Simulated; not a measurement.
Input and command of a calculation (plane waves; scalar-relativistic PAW potentials unless the input names others):

```yaml
crystal:
  lattice:
    - [3.0957243054, 0.0, 0.0]
    - [-1.5478621527, 2.6809758916, 0.0]
    - [0.0, 0.0, 7.3074959409]
  atoms:
    - { symbol: Ti, position: [0.0, 0.0, 0.0] }
    - { symbol: Ti, position: [0.3333333333, 0.6666666667, 0.6788614974] }
    - { symbol: Ti, position: [0.6666666667, 0.3333333333, 0.3211385026] }
    - { symbol: C, position: [0.3333333333, 0.6666666667, 0.1764280435] }
    - { symbol: C, position: [0.6666666667, 0.3333333333, 0.8235719565] }
basis:
  ecutwfc: 420
kpoints:
  mp_grid: { grid: [12, 12, 6] }
hamiltonian:
  xc: b3-lyp
scf:
  occupations: { method: gaussian, width: 0.1 }
  max_iter: 50
output:
  forces: true
  eigenvalues: true
  stress: true
```

```bash
dft run input.yaml --threads 1 --pin off --max-ram 2560MiB --backend cpu --events-out ev --progress --plain --runs-dir out
```

Question: What is wrong with this input?

Answer: The program refuses it, because of an unknown functional (hamiltonian.xc: "pbe" → "b3-lyp"; the functional meant is spelt b3lyp). With the sound run's settings it is accepted.

Abridged log:
```
Error: YAML parse error: error: line 17 column 7: hamiltonian.xc: unknown variant `b3-lyp`, expected one of `lda`, `lda-pw`, `pw92`, `pbe`, `pbesol`, `rpbe`, `revpbe`, `blyp`, `pbe0`, `revpbe0`, `b3lyp`, `b3lyp5`, `hse06`, `wpbeh`, `hiss`, `lc_wpbe`, `cam_b3lyp`, `hf`, `r2scan`, `r2scanh`, `r2scan0`, `r2scan50`
  --> <input>:17:7
   |
15 |   mp_grid: { grid: [12, 12, 6] }
16 | hamiltonian:
17 |   xc: b3-lyp
   |       ^ hamiltonian.xc: unknown variant `b3-lyp`, expected one of `lda`, `lda-pw`, `pw92`, `pbe`, `pbesol`, `rpbe`, `revpbe`, `blyp`, `pbe0`, `revpbe0`, `b3lyp`, `b3lyp5`, `hse06`, `wpbeh`, `hiss`, `lc_wpbe`, `cam_b3lyp`, `hf`, `r2scan`, `r2scanh`, `r2scan0`, `r2scan50`
18 | scf:
19 |   occupations: { method: gaussian, width: 0.1 }
   |
```